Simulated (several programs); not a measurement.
## TiO₂ (2H monolayer) from semi-empirical methods to plane-wave DFT

TiO₂ as a 2H monolayer, relaxed with r2SCAN in the unnamed code, was computed with several methods. In-plane lattice: a = 2.863 Å, b = 2.863 Å, γ = 120.0°; thickness between the outer nuclei 2.23 Å. Ti is surrounded by 6 O at 1.99 Å and 6 Ti at 2.86 Å; O is surrounded by 3 Ti at 1.99 Å. Values at 0 K without nuclear motion; spin polarisation is off, and the phase may be a hypothetical one.

```
Ti O
1.0
     2.86345    0.00000    0.00000
    -1.43172    2.47982    0.00000
     0.00000    0.00000   29.34337
Ti O
1 2
Direct
  0.33333 0.66667 0.30671
  0.66667 0.33333 0.34476
  0.66667 0.33333 0.26867
```
Two periodic directions, a and b.

Gaps and times are for a single point on this cell. Times are rough, from shared hosts (AMD EPYC 7R13 Processor; Intel Xeon Platinum 8488C; NVIDIA H100 80GB HBM3), and each method has its own mesh and cell size. PM6 (MOPAC), PM7 (MOPAC), GFN1-xTB (tblite), GFN2-xTB (tblite) treat a cluster of cells at its zone centre, which samples few k points: where these miss a band edge, the gap comes out too large for that reason alone. Gaps from k meshes are read at a limited set of points (mesh, symmetry points, PBE's band edges), so each method's own least gap may be somewhat smaller. xTB and the PM methods were fitted mostly to molecules, and can miss a solid's gap by electronvolts. Minimal bases can be far off for gaps. Times of the plane-wave ladder aren't listed, since it ran on unlike processors and cards. GLLB-SC's gap includes the derivative discontinuity. d marks a direct gap, i an indirect one (no mark: not told apart), a dash a value that wasn't computed or didn't pass its checks.

```json
{"method": "GFN1-xTB (DFTB+)", "kind": "tight binding", "gap (eV)": "1.72 i", "atoms computed": "3", "processor time": "–"}
{"method": "PM6 (MOPAC)", "kind": "semi-empirical", "gap (eV)": "1.73", "atoms computed": "cluster", "processor time": "–"}
{"method": "GFN1-xTB (tblite)", "kind": "tight binding", "gap (eV)": "1.76", "atoms computed": "cluster", "processor time": "–"}
{"method": "GFN2-xTB (tblite)", "kind": "tight binding", "gap (eV)": "1.91", "atoms computed": "cluster", "processor time": "–"}
{"method": "light PBE (260 eV and a coarse mesh)", "kind": "light plane-wave", "gap (eV)": "1.17 i", "atoms computed": "3", "processor time": "2.4 s"}
{"method": "PBE", "kind": "semilocal", "gap (eV)": "1.21 i", "atoms computed": "3", "processor time": "–"}
{"method": "LDA", "kind": "semilocal", "gap (eV)": "1.10 i", "atoms computed": "3", "processor time": "–"}
{"method": "PBE/single zeta (GPAW)", "kind": "small basis", "gap (eV)": "0.65 i", "atoms computed": "3", "processor time": "–"}
{"method": "PM7 (MOPAC)", "kind": "semi-empirical", "gap (eV)": "8.02", "atoms computed": "cluster", "processor time": "–"}
{"method": "r2SCAN", "kind": "semilocal", "gap (eV)": "1.54 i", "atoms computed": "3", "processor time": "–"}
{"method": "GLLB-SC (GPAW)", "kind": "model potential", "gap (eV)": "2.86", "atoms computed": "3", "processor time": "–"}
{"method": "Hartree-Fock", "kind": "exact exchange", "gap (eV)": "11.27 i", "atoms computed": "3", "processor time": "–"}
{"method": "r2SCAN0", "kind": "hybrid", "gap (eV)": "3.69 i", "atoms computed": "3", "processor time": "–"}
{"method": "PBE0", "kind": "hybrid", "gap (eV)": "3.43 i", "atoms computed": "3", "processor time": "–"}
{"method": "HSE06", "kind": "hybrid", "gap (eV)": "2.66 i", "atoms computed": "3", "processor time": "–"}
```

Against HSE06 (2.66 eV) and with closed or daggered gaps left aside, the nearest gap at the points sampled is that of GLLB-SC (GPAW) (+0.20 eV) and the farthest that of Hartree-Fock (+8.61 eV). HSE06 is only a yardstick of convenience, and nearness to it can be luck.
